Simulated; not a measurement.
**RaS: finding the volume of zero pressure**

The task here is to estimate one member of a computed series from the others.

Program: an electronic-structure code. Level of theory: DFT PBE, scalar-relativistic, plane waves, PAW. These are calculated values, not measurements.

2 further runs of the same task are left out: 2 that didn't finish.

## The structure to begin with

It takes space group F-43m (No. 216, cubic). The conventional cell has a = 7.731 Å, b = 7.731 Å, c = 7.731 Å, α = 90.00°, β = 90.00°, γ = 90.00°. Ra (site symmetry -43m) has 4 S at 3.35 Å as nearest neighbours. S (site symmetry -43m) is surrounded by 4 Ra at 3.35 Å.

Coordinates:

```cif
data_structure
_symmetry_space_group_name_H-M 'F-43m'
_symmetry_Int_Tables_number 216
_cell_length_a 7.7310
_cell_length_b 7.7310
_cell_length_c 7.7310
_cell_angle_alpha 90.000
_cell_angle_beta 90.000
_cell_angle_gamma 90.000
_cell_volume 462.08
loop_
_atom_site_label
_atom_site_type_symbol
_atom_site_symmetry_multiplicity
_atom_site_Wyckoff_symbol
_atom_site_fract_x
_atom_site_fract_y
_atom_site_fract_z
_atom_site_occupancy
Ra1 Ra 4 a 0.00000 0.00000 0.00000 1
S1 S 4 d 0.25000 0.25000 0.75000 1
```

The first run:

Contents of input.yaml:

```yaml
crystal:
  lattice:
    - [0.0, 3.8655186974, 3.8655186974]
    - [3.8655186974, 0.0, 3.8655186974]
    - [3.8655186974, 3.8655186974, 0.0]
  atoms:
    - { symbol: Ra, position: [0.0, 0.0, 0.0] }
    - { symbol: S, position: [0.25, 0.25, 0.25] }
basis:
  ecutwfc: 600
  ecutrho_ratio: 5
kpoints:
  mp_grid: { grid: [4, 4, 4] }
hamiltonian:
  xc: pbe
scf:
  occupations: { method: gaussian, width: 0.1 }
output:
  forces: true
  stress: true
  eigenvalues: true
```

On the command line:

```console
> dft run input.yaml --threads 2 --pin off --max-ram 5632MiB --backend cpu --events-out ev --progress --plain --runs-dir out
```

Steps of the session up to this table: Coarse mesh, 57.76 Å³/atom; Coarse mesh, 56.49 Å³/atom; Coarse mesh, 53.66 Å³/atom; Coarse mesh, 50.98 Å³/atom; Coarse mesh, 48.43 Å³/atom; Coarse mesh, 47.47 Å³/atom; Fine mesh, 47.47 Å³/atom.

One of the session's tables, all rows but one given; the rest of the session is left out.

It belongs to the step «Pressure against volume». 

```
 mesh  volume (Å³/atom)  pressure (GPa)
4×4×4            57.759           -3.31
4×4×4            56.485               ?
4×4×4            53.661           -2.41
4×4×4            50.978           -1.56
4×4×4            48.429           -0.49
4×4×4            47.467            0.00
8×8×8            47.467            0.00
```

**Question.** Estimate the row for 4×4×4, 56.485.

As computed: pressure (GPa): -3.07. In the column «pressure (GPa)» it lies between 4×4×4, 57.759 (-3.31) and 4×4×4, 53.661 (-2.41).

Run times: 7 timed runs behind this (inputs of 2 atoms) took 1.8 to 3.2 s of wall time each (median 2.1 s), on 2 threads of Arm Neoverse V1. The hosts were shared with other jobs. The program was a development build.
